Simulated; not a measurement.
# PbF4: a relaxation, part 2 of 3

This session takes PbF4 and sets out to find the bulk's equilibrium cell.

DFT PBE, scalar-relativistic, plane waves, PAW. The steps go on from the part before.

**4. Relaxing cell and atoms**

File input.yaml:

```yaml
crystal:
  lattice:
    - [-2.1830374382, 2.1830374382, 4.2847032593]
    - [2.1830374382, -2.1830374382, 4.2847032593]
    - [2.1830374382, 2.1830374382, -4.2847032593]
  atoms:
    - { symbol: Pb, position: [0.0, 0.0, 0.0] }
    - { symbol: F, position: [0.5, 0.0, 0.5] }
    - { symbol: F, position: [0.0, 0.5, 0.5] }
    - { symbol: F, position: [0.2322791485, 0.2322791485, 0.0] }
    - { symbol: F, position: [0.7677208515, 0.7677208515, 0.0] }
basis:
  ecutwfc: 420
kpoints:
  mp_grid: { grid: [10, 10, 10] }
hamiltonian:
  xc: pbe
scf:
  occupations: { method: gaussian, width: 0.02 }
output:
  forces: true
  stress: true
  eigenvalues: true
  write_density: true
  write_potential: true
  elf: true
  volumetric_format: npy
relax:
  adjacent_minimum: "off"
  f_tol: 0.005
  max_steps: 80
  cell: { stress_tol: 0.05 }
```

Run with:

```sh
> dft run input.yaml --threads 4 --pin off --max-ram 10240MiB --backend cpu --events-out ev --progress --plain --runs-dir out
```

Log:

```text
Warning: RAYON_NUM_THREADS=4 ignored (pool sized by the plan → 4); use --threads N
Engine: dft, aarch64-unknown-linux-gnu
Pseudopotentials: kind: paw
Pseudopotential: Pb, paw, valence charge 14, recommended cutoff 420 eV (normal), Pb.paw
Pseudopotential: F, paw, valence charge 7, recommended cutoff 420 eV (normal), F.paw
Functional definition: PBE
  parameter kappa = 0.804
  parameter beta = 0.06672455060314922
  exchange = pbe_x(kappa = kappa, mu = beta*pi^2/3)
  correlation = pbe_c(beta = beta)
Crystal: 5 atoms, lattice volume = 81.678 Å³
Basis set: ecut = 420 eV, 1599 PW (Γ), exchange–correlation on 72×72×72 points (8 copies of the dense FFT grid, shifted against one another)
Bands: 26, of which v1, the nominal top of the filled ones, is band 21 counted from 1 (20 counted from 0)
Symmetry: 16 space group operations
Space group: I4/mmm (ITA 139), of the structure as read, at distance tolerance 4.3e-5 Å
k-points: 102 of 1000
Non-local potential: Pb, projectors of the file, l = 0: 2, l = 1: 2, l = 2: 2, l = 3: 2
Non-local potential: F, projectors of the file, l = 0: 2, l = 1: 2, l = 2: 1
PAW form: soft (Blöchl's): semilocal exchange-correlation on the pseudo side does not see the compensation charge
PAW one-centre angular grid: Pb, 590 points (default); XC on 64 Gauss nodes
PAW one-centre angular grid: F, 110 points (default); XC on 64 Gauss nodes
Initial density: superposition of atomic densities (neutral atoms: chi_scale 0, normalization atom), corrected by the library's trained network
Initial wavefunctions: pseudopotential atomic-orbital guess
Functional: x = pbe(κ = 0.804, μ = 0.2195149727645171), c = pbe(β = 0.06672455060314922)
SCF iter   1: F=—  HF=-15137.925899 eV  |F-HF|=—  |Δ(HF+E_count)|=         —  Δρ=2.68e-3  dr2=1.59e-3  ethr=1.77e-3  ⟨swp⟩=6.9  Hψ=13100  notcnv=0
preconditioner: auto → none  [insulator: Δε(μ)=2.004 eV  Ē_g=17.633 eV  σ=0.020 eV  W_gap=1.00  n_scr=14 (ndim 8)  ℏωp=26.6 eV  f_vac=0.225  D(μ)=0.00/eV (n_scr^D=0)  ε∞_Penn≈3.3]
SCF iter   2: F=—  HF=-15137.927416 eV  |F-HF|=—  |Δ(HF+E_count)|=   1.52e-3  Δρ=1.34e-3  dr2=9.73e-4  ethr=3.78e-6  ⟨swp⟩=2.1  Hψ=5790  notcnv=0  defer=102
SCF iter   3: F=—  HF=-15137.927338 eV  |F-HF|=—  |Δ(HF+E_count)|=   7.81e-5  Δρ=1.03e-3  dr2=3.36e-4  ethr=2.32e-6  ⟨swp⟩=2.0  Hψ=4038  notcnv=0  defer=102
SCF iter   4: F=—  HF=-15137.927346 eV  |F-HF|=—  |Δ(HF+E_count)|=   8.24e-6  Δρ=4.43e-4  dr2=6.06e-5  ethr=8.00e-7  ⟨swp⟩=1.1  Hψ=2760  notcnv=0  defer=102
SCF iter   5: F=—  HF=-15137.927318 eV  |F-HF|=—  |Δ(HF+E_count)|=   2.87e-5  Δρ=1.08e-4  dr2=3.82e-6  ethr=1.44e-7  ⟨swp⟩=2.1  Hψ=3886  notcnv=0  defer=102
SCF iter   6: F=—  HF=-15137.927318 eV  |F-HF|=—  |Δ(HF+E_count)|=   7.20e-7  Δρ=2.05e-5  dr2=1.40e-7  ethr=9.09e-9  ⟨swp⟩=2.1  Hψ=3659  notcnv=0  defer=102
SCF iter   7: F=-15137.927319 eV  HF=-15137.927319 eV  |F-HF|=4.17e-9  |Δ(HF+E_count)|=   1.59e-7  Δρ=3.09e-6  dr2=2.88e-9  ethr=2.38e-10  ⟨swp⟩=12.7  Hψ=19346  notcnv=0
SCF 1 converged in 7 iterations: F = -15137.927319 eV  dr2 = 2.88e-9
relax step   1: F+E_penalty+E_count = -15137.92731862 eV  Δ(F+E_penalty+E_count) = +0.000e0 eV  max|allowed force component| = 1.964e-2 eV/Å  Δτ_max = 0.0000 Å  P = +0.426 GPa  Ω = 81.678 Å³  (7 SCF iters, dr2 threshold 1.00e-7 eV, accepted)
Crystal: 5 atoms, lattice volume = 83.001 Å³
Basis set: ecut = 420 eV, 1623 PW (Γ), exchange–correlation on 72×72×72 points (8 copies of the dense FFT grid, shifted against one another)
Initial density: handed on by an earlier stage of this run
Initial wavefunctions: those handed on with the density
iter 1 solved again at ethr=1.09e-5 eV; its pass at ethr=3.10e-3 eV (dr2=4.56e-3 eV) is discarded
SCF iter   1: F=—  HF=-15137.924197 eV  |F-HF|=—  |Δ(HF+E_count)|=         —  Δρ=6.65e-3  dr2=4.52e-3  ethr=1.09e-5  ⟨swp⟩=2.0  Hψ=16239  notcnv=0
preconditioner: auto → none  [insulator: Δε(μ)=2.015 eV  Ē_g=17.572 eV  σ=0.020 eV  W_gap=1.00  n_scr=14 (ndim 8)  ℏωp=26.4 eV  f_vac=0.240  D(μ)=0.00/eV (n_scr^D=0)  ε∞_Penn≈3.3]
SCF iter   2: F=—  HF=-15137.924427 eV  |F-HF|=—  |Δ(HF+E_count)|=   2.30e-4  Δρ=3.10e-3  dr2=9.74e-4  ethr=1.08e-5  ⟨swp⟩=3.0  Hψ=4963  notcnv=0
SCF iter   3: F=—  HF=-15137.925049 eV  |F-HF|=—  |Δ(HF+E_count)|=   6.22e-4  Δρ=1.82e-3  dr2=1.77e-3  ethr=2.32e-6  ⟨swp⟩=2.0  Hψ=5295  notcnv=0
SCF iter   4: F=—  HF=-15137.924705 eV  |F-HF|=—  |Δ(HF+E_count)|=   3.44e-4  Δρ=3.84e-4  dr2=2.76e-5  ethr=2.32e-6  ⟨swp⟩=2.0  Hψ=4144  notcnv=0
SCF iter   5: F=—  HF=-15137.924673 eV  |F-HF|=—  |Δ(HF+E_count)|=   3.19e-5  Δρ=1.06e-4  dr2=4.86e-6  ethr=6.57e-8  ⟨swp⟩=2.0  Hψ=4623  notcnv=0
SCF iter   6: F=-15137.924672 eV  HF=-15137.924672 eV  |F-HF|=5.07e-9  |Δ(HF+E_count)|=   8.84e-7  Δρ=2.10e-5  dr2=1.03e-7  ethr=1.19e-9  ⟨swp⟩=8.3  Hψ=20402  notcnv=0
SCF 2 converged in 6 iterations: F = -15137.924672 eV  dr2 = 1.03e-7
relax step   2: F+E_penalty+E_count = -15137.92467241 eV  Δ(F+E_penalty+E_count) = +2.646e-3 eV  max|allowed force component| = 1.346e-2 eV/Å  Δτ_max = 0.0243 Å  P = -0.025 GPa  Ω = 83.001 Å³  energy of the carried Pulay correction = -5.003e-3 eV  (6 SCF iters, dr2 threshold 5.00e-7 eV, accepted)
Crystal: 5 atoms, lattice volume = 83.329 Å³
Basis set: ecut = 420 eV, 1639 PW (Γ), exchange–correlation on 72×72×72 points (8 copies of the dense FFT grid, shifted against one another)
iter 1 solved again at ethr=1.65e-6 eV; its pass at ethr=3.10e-3 eV (dr2=6.92e-4 eV) is discarded
SCF iter   1: F=—  HF=-15137.923521 eV  |F-HF|=—  |Δ(HF+E_count)|=         —  Δρ=2.54e-3  dr2=5.90e-4  ethr=1.65e-6  ⟨swp⟩=3.0  Hψ=14267  notcnv=0
preconditioner: auto → none  [insulator: Δε(μ)=2.021 eV  Ē_g=17.574 eV  σ=0.020 eV  W_gap=1.00  n_scr=14 (ndim 8)  ℏωp=26.4 eV  f_vac=0.242  D(μ)=0.00/eV (n_scr^D=0)  ε∞_Penn≈3.3]
SCF iter   2: F=—  HF=-15137.923597 eV  |F-HF|=—  |Δ(HF+E_count)|=   7.63e-5  Δρ=1.18e-3  dr2=1.24e-4  ethr=1.40e-6  ⟨swp⟩=2.0  Hψ=4560  notcnv=0
SCF iter   3: F=—  HF=-15137.923688 eV  |F-HF|=—  |Δ(HF+E_count)|=   9.04e-5  Δρ=5.94e-4  dr2=1.92e-4  ethr=2.95e-7  ⟨swp⟩=2.0  Hψ=4792  notcnv=0
SCF iter   4: F=—  HF=-15137.923649 eV  |F-HF|=—  |Δ(HF+E_count)|=   3.85e-5  Δρ=1.28e-4  dr2=4.28e-6  ethr=2.95e-7  ⟨swp⟩=2.0  Hψ=3734  notcnv=0
SCF iter   5: F=—  HF=-15137.923617 eV  |F-HF|=—  |Δ(HF+E_count)|=   3.23e-5  Δρ=4.45e-5  dr2=8.16e-7  ethr=1.02e-8  ⟨swp⟩=2.0  Hψ=4565  notcnv=0
SCF iter   6: F=—  HF=-15137.923617 eV  |F-HF|=—  |Δ(HF+E_count)|=   1.29e-7  Δρ=7.11e-6  dr2=1.37e-8  ethr=1.94e-9  ⟨swp⟩=2.0  Hψ=3710  notcnv=0
SCF iter   7: F=-15137.923617 eV  HF=-15137.923617 eV  |F-HF|=4.00e-11  |Δ(HF+E_count)|=   1.27e-9  Δρ=6.32e-7  dr2=1.22e-10  ethr=2.70e-11  ⟨swp⟩=8.5  Hψ=16378  notcnv=0
SCF 3 converged in 7 iterations: F = -15137.923617 eV  dr2 = 1.22e-10
relax step   3: F+E_penalty+E_count = -15137.92361661 eV  Δ(F+E_penalty+E_count) = +1.056e-3 eV  max|allowed force component| = 7.934e-4 eV/Å  Δτ_max = 0.0093 Å  P = -0.012 GPa  Ω = 83.329 Å³  energy of the carried Pulay correction = -6.232e-3 eV  (7 SCF iters, dr2 threshold 1.13e-8 eV, accepted)
[... from here on, the SCF cycles and remarks between the steps are left out ...]
relax step   4: F+E_penalty+E_count = -15137.93075375 eV  Δ(F+E_penalty+E_count) = -7.137e-3 eV  max|allowed force component| = 1.572e-3 eV/Å  Δτ_max = 0.0000 Å  P = +0.165 GPa  Ω = 83.329 Å³  stress off target by 2.39e-1 GPa  SCF on the basis re-selected at this cell (its energy is not comparable with the rows above)  (7 SCF iters)
relax step   5: F+E_penalty+E_count = -15137.92882806 eV  Δ(F+E_penalty+E_count) = +1.926e-3 eV  max|allowed force component| = 5.899e-3 eV/Å  Δτ_max = 0.0156 Å  P = +0.073 GPa  Ω = 84.045 Å³  energy of the carried Pulay correction = -2.565e-3 eV  (6 SCF iters, dr2 threshold 1.43e-7 eV, accepted)
relax step   6: F+E_penalty+E_count = -15137.92759192 eV  Δ(F+E_penalty+E_count) = +1.236e-3 eV  max|allowed force component| = 5.720e-2 eV/Å  Δτ_max = 0.0029 Å  P = -0.150 GPa  Ω = 84.346 Å³  energy of the carried Pulay correction = -3.690e-3 eV  (6 SCF iters, dr2 threshold 3.27e-8 eV, rejected (line search))
relax step   7: F+E_penalty+E_count = -15137.92824185 eV  Δ(F+E_penalty+E_count) = +5.862e-4 eV  max|allowed force component| = 1.392e-3 eV/Å  Δτ_max = 0.0027 Å  P = +0.012 GPa  Ω = 84.214 Å³  energy of the carried Pulay correction = -3.204e-3 eV  (8 SCF iters, accepted)
relax step   8: F+E_penalty+E_count = -15137.92761204 eV  Δ(F+E_penalty+E_count) = +6.298e-4 eV  max|allowed force component| = 4.361e-4 eV/Å  Δτ_max = 0.0040 Å  P = -0.000 GPa  Ω = 84.388 Å³  energy of the carried Pulay correction = -3.853e-3 eV  (7 SCF iters, accepted)
relax step   9: F+E_penalty+E_count = -15137.93177938 eV  Δ(F+E_penalty+E_count) = -4.167e-3 eV  max|allowed force component| = 9.246e-4 eV/Å  Δτ_max = 0.0000 Å  P = +0.049 GPa  Ω = 84.388 Å³  stress off target by 1.18e-1 GPa  SCF on the basis re-selected at this cell (its energy is not comparable with the rows above)  (7 SCF iters)
relax step  10: F+E_penalty+E_count = -15137.93063838 eV  Δ(F+E_penalty+E_count) = +1.141e-3 eV  max|allowed force component| = 5.360e-4 eV/Å  Δτ_max = 0.0083 Å  P = +0.018 GPa  Ω = 84.763 Å³  energy of the carried Pulay correction = -1.314e-3 eV  (6 SCF iters, dr2 threshold 3.51e-8 eV, accepted)
relax step  11: F+E_penalty+E_count = -15137.92987713 eV  Δ(F+E_penalty+E_count) = +7.613e-4 eV  max|allowed force component| = 3.931e-4 eV/Å  Δτ_max = 0.0047 Å  P = +0.001 GPa  Ω = 84.980 Å³  energy of the carried Pulay correction = -2.102e-3 eV  (8 SCF iters, accepted)
relax step  12: F+E_penalty+E_count = -15137.93207857 eV  Δ(F+E_penalty+E_count) = -2.201e-3 eV  max|allowed force component| = 5.910e-4 eV/Å  Δτ_max = 0.0000 Å  P = +0.015 GPa  Ω = 84.980 Å³  stress off target by 5.79e-2 GPa  SCF on the basis re-selected at this cell (its energy is not comparable with the rows above)  (7 SCF iters)
relax step  13: F+E_penalty+E_count = -15137.93117348 eV  Δ(F+E_penalty+E_count) = +9.051e-4 eV  max|allowed force component| = 7.105e-4 eV/Å  Δτ_max = 0.0063 Å  P = +0.004 GPa  Ω = 85.257 Å³  energy of the carried Pulay correction = -9.542e-4 eV  (6 SCF iters, dr2 threshold 8.38e-9 eV, accepted)
iter 1 solved again at ethr=4.35e-8 eV; its pass at ethr=3.10e-3 eV (dr2=1.82e-5 eV) is discarded
SCF iter   1: F=—  HF=-15137.931941 eV  |F-HF|=—  |Δ(HF+E_count)|=         —  Δρ=9.52e-5  dr2=3.10e-7  ethr=4.35e-8  ⟨swp⟩=3.4  Hψ=21219  notcnv=0
preconditioner: auto → none  [insulator: Δε(μ)=2.036 eV  Ē_g=17.522 eV  σ=0.020 eV  W_gap=1.00  n_scr=14 (ndim 8)  ℏωp=26.1 eV  f_vac=0.257  D(μ)=0.00/eV (n_scr^D=0)  ε∞_Penn≈3.2]
SCF iter   2: F=—  HF=-15137.932153 eV  |F-HF|=—  |Δ(HF+E_count)|=   2.12e-4  Δρ=4.67e-5  dr2=8.95e-8  ethr=7.37e-10  ⟨swp⟩=2.0  Hψ=4794  notcnv=0
SCF iter   3: F=—  HF=-15137.932214 eV  |F-HF|=—  |Δ(HF+E_count)|=   6.10e-5  Δρ=1.65e-5  dr2=5.45e-8  ethr=2.13e-10  ⟨swp⟩=2.0  Hψ=4771  notcnv=0
SCF iter   4: F=—  HF=-15137.932219 eV  |F-HF|=—  |Δ(HF+E_count)|=   5.12e-6  Δρ=3.47e-6  dr2=5.68e-9  ethr=1.30e-10  ⟨swp⟩=2.1  Hψ=4628  notcnv=0
SCF iter   5: F=—  HF=-15137.932219 eV  |F-HF|=—  |Δ(HF+E_count)|=   8.32e-8  Δρ=1.09e-6  dr2=2.28e-10  ethr=1.35e-11  ⟨swp⟩=2.0  Hψ=3679  notcnv=0
SCF iter   6: F=-15137.932219 eV  HF=-15137.932219 eV  |F-HF|=1.02e-9  |Δ(HF+E_count)|=   2.08e-8  Δρ=2.78e-7  dr2=1.81e-11  ethr=1.00e-12  ⟨swp⟩=7.1  Hψ=13737  notcnv=0
SCF 14 converged in 6 iterations: F = -15137.932219 eV  dr2 = 1.81e-11
relax step  14: F+E_penalty+E_count = -15137.93221899 eV  Δ(F+E_penalty+E_count) = -1.046e-3 eV  max|allowed force component| = 7.511e-4 eV/Å  Δτ_max = 0.0000 Å  P = +0.011 GPa  Ω = 85.257 Å³  stress off target by 3.36e-2 GPa  SCF on the basis re-selected at this cell (its energy is not comparable with the rows above)  (6 SCF iters)
basis re-selected at this cell: Δ(F+E_penalty+E_count) = -1.046e-3 eV, ΔP = +0.006 GPa vs the last step (what re-selecting the basis moved, of the pressure what is left beyond the Pulay correction that the steps carried, after the strain that the cell walked since its last selection, with what the two solves' SCF thresholds leave and, on support functions, any second-order correction that the steps lacked; it is no measure of the basis error at this ecutwfc). This SCF's stress stands 3.36e-2 GPa from its target on what of the cell is left free (relax.cell.stress_tol is 5.00e-2 GPa) and its largest allowed force component is 7.51e-4 eV/Å (relax.f_tol is 5.00e-3 eV/Å): within both
SCF converged after 6 iterations
Free energy (F): -15137.932219 eV
Harris-Foulkes:  -15137.932219 eV  (|F-HF|=1.02e-9)
Internal energy: -15137.932219 eV  (E = F + TS)
E sigma→0 (E₀):  -15137.932219 eV
Fermi energy:    1.099394 eV
--- Per-component energies (eV) ---
  E_band       = -334.483134
  E_kinetic    = 1110.869422
  E_local      = -4070.251557  (includes V_loc(G=0)·N_el)
  E_nonlocal   = 649.671195
  E_hartree    = 1562.869812
  E_xc         = -531.774497
  E_vxc        = -531.648437  (∫ρ·V_xc dr)
  E_paw        = -11220.305159  (= ΣΔE_a)
  E_vpaw       = -618.871447  (= ΣTr[D̂ρ^β])
  E_aug_tail   = 0.008118  (compensation charges beyond the density's cutoff)
  E_ewald      = -2639.019553
  E_smearing   = -0.000000  (= −TS)
  E_closure    = -0.000000  (closes the sum)
  Σ components = -15137.932219   (vs F -15137.932219, Δ=0.00e0)
--- Forces (eV/Å), atoms counted from 1 ---
  atom   1  Pb    -0.00000000     0.00000000    -0.00000000
  atom   2  F      0.00000000     0.00000000     0.00000000
  atom   3  F      0.00000000     0.00000000     0.00000000
  atom   4  F     -0.00000000    -0.00000000     0.00075112
  atom   5  F      0.00000000     0.00000000    -0.00075112
  max |Σ_I F_I| component: 5.42e-20 eV/Å
--- Stress (GPa, compression-positive) ---
       -0.000999       0.000000       0.000000
        0.000000      -0.000999      -0.000000
       -0.000000      -0.000000       0.033622
  P = ⅓ Tr σ = 0.0105 GPa (0.105 kbar)
--- Band table (eV; the first three rows and the last of 102) ---
  k-point 0: bands = ["-20.5145", "-20.3082", "-20.2552", "-19.6328", "-13.9350", "-13.9350", "-13.9345", "-13.2936", "-13.2877", "-3.8636", "-3.5921", "-3.5921", "-2.7362", "-0.9209", "-0.9209", "-0.8620", "-0.6998", "-0.6271", "-0.6271", "-0.1719", "-0.1719", "2.1174", "10.5234", "11.7381", "11.7381", "12.5939"]
  k-point 1: bands = ["-20.4847", "-20.2881", "-20.2465", "-19.6393", "-13.9390", "-13.9374", "-13.9368", "-13.4007", "-13.3210", "-4.7987", "-3.3744", "-2.6943", "-2.6306", "-0.9792", "-0.9704", "-0.8817", "-0.7138", "-0.5608", "-0.5305", "-0.2711", "-0.1699", "2.3116", "10.5111", "11.4106", "11.8124", "12.4348"]
  k-point 2: bands = ["-20.4085", "-20.2338", "-20.2197", "-19.6560", "-13.9508", "-13.9436", "-13.9414", "-13.6700", "-13.4125", "-5.7090", "-2.7923", "-2.5799", "-1.6933", "-1.1370", "-1.1160", "-0.7760", "-0.7464", "-0.4948", "-0.3939", "-0.3912", "-0.1672", "2.8636", "10.3134", "10.5889", "11.9829", "12.1795"]
  k-point 101: bands = ["-20.4461", "-20.3096", "-20.1956", "-19.7760", "-13.9342", "-13.9308", "-13.9308", "-13.2936", "-13.2803", "-4.0934", "-3.6614", "-3.6614", "-2.2325", "-1.1919", "-1.0064", "-1.0064", "-0.8080", "-0.5953", "-0.5953", "-0.0338", "-0.0338", "2.6560", "9.6979", "11.8305", "11.9746", "11.9746"]
--- Relaxed structure (10 steps of the walk, 9 accepted, 4 SCFs on fresh bases) ---
  F+E_penalty+E_count = -15137.93221899 eV   max|allowed force component| = 7.511e-4 eV/Å   (the final SCF, on the basis selected at the relaxed cell)
  cell:  # Å, volume = 85.2571 Å³
    - [-2.1891745581329998, 2.1891745581329998, 4.447436369211631]
    - [2.1891745581329998, -2.1891745581329998, 4.447436369211631]
    - [2.1891745581329998, 2.1891745581329998, -4.447436369211631]
  atoms:
    - { symbol: Pb, position: [2.3279698460369506e-19, 2.3279698460369506e-19, -2.2594089362559226e-36] }
    - { symbol: F, position: [0.5, 2.3279698460369506e-19, 0.5] }
    - { symbol: F, position: [2.3279698460369506e-19, 0.5, 0.5] }
    - { symbol: F, position: [0.22348206464235948, 0.22348206464235948, 1.1708160042259375e-35] }
    - { symbol: F, position: [0.7765179353576404, 0.7765179353576404, 2.2089063858832775e-35] }
```

Wall time 44 s (4 threads of Arm Neoverse V2, shared host); peak memory 0.53 GiB.

Step by step:

```
step  energy from step 1 (eV/cell)  largest force component (eV/Å)  pressure (GPa)  volume (Å³)
   1                        0.0000                          0.0196            0.43        81.68
   2                        0.0026                          0.0135           -0.02        83.00
   3                        0.0037                          0.0008           -0.01        83.33
   4                       -0.0034                          0.0016            0.17        83.33
   5                       -0.0015                          0.0059            0.07        84.04
   6                       -0.0003                          0.0572           -0.15        84.35
   7                       -0.0009                          0.0014            0.01        84.21
   8                       -0.0003                          0.0004            0.00        84.39
   9                       -0.0045                          0.0009            0.05        84.39
  10                       -0.0033                          0.0005            0.02        84.76
  11                       -0.0026                          0.0004            0.00        84.98
  12                       -0.0048                          0.0006            0.02        84.98
  13                       -0.0039                          0.0007            0.00        85.26
  14                       -0.0049                          0.0008            0.01        85.26
```

Step 1 is the start. Steps 4, 9, 12, 14 each repeat the geometry before them on a plane-wave basis chosen anew, so the energy can jump there without any move. Step 6 was tried and not accepted. The walk judges its steps with a correction for the finite basis (Pulay term) that this column leaves out, so accepted steps can climb here and lower ones be refused.

Lengths and angles in the start's conventional setting:

|  | before | after | change |
| --- | --- | --- | --- |
| a (Å) | 4.366 | 4.378 | +0.3 % |
| b (Å) | 4.366 | 4.378 | +0.3 % |
| c (Å) | 8.569 | 8.895 | +3.8 % |
| volume (Å³/atom) | 16.34 | 17.05 | +4.4 % |
| shortest distance (Å) | 1.990 | 1.988 | -0.1 % |
| space group (0.01 Å) | I4/mmm | I4/mmm | same |

The run keeps the 16 symmetry operations of the start, so it could not have lowered the symmetry.

The maps below are laid out on this run's own conventional cell (a, b, c = 4.378, 4.378, 8.895 Å).

Density in a lattice plane of the grid's cell (edges 4.38 and 8.89 Å, at 0.000 of the third edge), which holds Pb and F.

Values in e/Å³, 12 rows by 6 columns:
```
 1.98  0.52  0.24  1.00  0.24  0.52
 3.54  0.51  0.03  0.03  0.03  0.51
 9.80  0.87  0.02  0.00  0.02  0.87
 0.22  0.07  0.02  0.03  0.02  0.07
 0.01  0.02  0.20  1.00  0.20  0.02
 0.00  0.03  1.13 14.04  1.13  0.03
 0.01  0.02  0.20  1.00  0.20  0.02
 0.22  0.07  0.02  0.03  0.02  0.07
 9.80  0.87  0.02  0.00  0.02  0.87
 3.54  0.51  0.03  0.03  0.03  0.51
 1.98  0.52  0.24  1.00  0.24  0.52
10.84  2.14  1.22 14.04  1.22  2.14
```
Columns run along the first of these edges and rows up along the second, over one cell in 6 and 12 even steps from the bottom left corner. Atoms in the plane (fractional): Pb at (0.00, 0.00), F at (0.50, 0.50), F at (0.50, 0.00), F at (0.00, 0.22), F at (0.00, 0.78).

ELF in the same plane.

Ten even steps from ' ' (0.00) to '@' (0.83):
```
  ..--::++@@@@@@++::--..
----::  ::**%%**::  ::--
####==..    ..    ..==##
**@@@@==          ==@@@@
##@@@@++          ++@@@@
%%%%**..          ..**%%
--::      ......      ::
        ==##%%##==      
      ==%%@@@@@@%%==    
    ..++@@@@==@@@@++..  
      ==%%@@@@@@%%==    
        ==##%%##==      
--::      ......      ::
%%%%**..          ..**%%
##@@@@++          ++@@@@
**@@@@==          ==@@@@
####==..    ..    ..==##
----::  ::**%%**::  ::--
  ..--::++@@@@@@++::--..
    --::##%%==%%##::--  
```
Columns run along the first of these edges and rows up along the second, over one cell in 12 and 20 even steps from the bottom left corner. Atoms in the plane (fractional): Pb at (0.00, 0.00), F at (0.50, 0.50), F at (0.50, 0.00), F at (0.00, 0.22), F at (0.00, 0.78).

Both are smooth fields of the valence electrons: close to the nuclei they are not physical.

The highest ELF values outside the cores: 0.85 beside F, off the lines to its neighbours, 0.6 Å from F; 0.83 in the shell around F, 0.6 Å from F.

[end of part 2 of 3]
